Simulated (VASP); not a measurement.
The system is AlP.

```
Al P
1.0
     4.08615    0.00000    0.00000
    -2.04308    3.53871    0.00000
     0.00000    0.00000    5.50197
Al P
2 2
Cartesian
  0.0000 2.3591 1.3755
  2.0431 1.1796 4.1265
  2.0431 1.1796 1.3755
  0.0000 2.3591 4.1265
```

The cell was built by a generator and needn't be a form met in nature.

| Quantity | Value |
| --- | --- |
| Program | VASP 6.6.1 |
| Task | relaxation of cell and atoms |
| Functional | r2SCAN |
| Potentials or basis | VASP PAW PBE potentials, release 64 (Al, P) |
| Cutoff | 600 eV |
| k mesh | 6 × 6 × 4 |
| Occupations | fermi-dirac, width 0.02 eV |
| Spin | no spin polarisation |

At the start: pressure -1.7 GPa; volume 19.89 Å³/atom.

Where does the relaxation end?

Over 8 steps the energy falls by 3.0 meV/atom and the volume is 19.56 Å³/atom (-1.7 %); space group P6_3/mmc (No. 194, to 0.05 Å).

Step by step:
```
step  energy change (eV)  largest force (eV/Å)  pressure (GPa)  volume (Å³)
   1              0.0000                0.0000           -1.70        79.56
   2             -0.0080                0.0000            1.24        77.15
   3             -0.0113                0.0000            0.15        77.96
   4             -0.0118                0.0000            0.09        78.09
   5             -0.0120                0.0000            0.05        78.19
   6             -0.0120                0.0000            0.03        78.21
   7             -0.0120                0.0000           -0.03        78.27
   8             -0.0120                0.0000            0.02        78.23
```

Final structure:
```
Al P
1.0
     4.04426    0.00000    0.00000
    -2.02213    3.50243    0.00000
     0.00000    0.00000    5.52289
Al P
2 2
Direct
  0.33333 0.66667 0.25000
  0.66667 0.33333 0.75000
  0.66667 0.33333 0.25000
  0.33333 0.66667 0.75000
```

Caveat: the PAW data sets were made with another functional, which shifts forces and pressure a little.

Run time: the r2SCAN cell relaxation behind this (4 atoms in its input) needed 6.7 min (wall time) on one MPI rank of AMD EPYC 9R45 (Zen 5). Launch command: `mpirun -np 1 vasp_std > vasp.out`. The host was shared, so the time is rough.
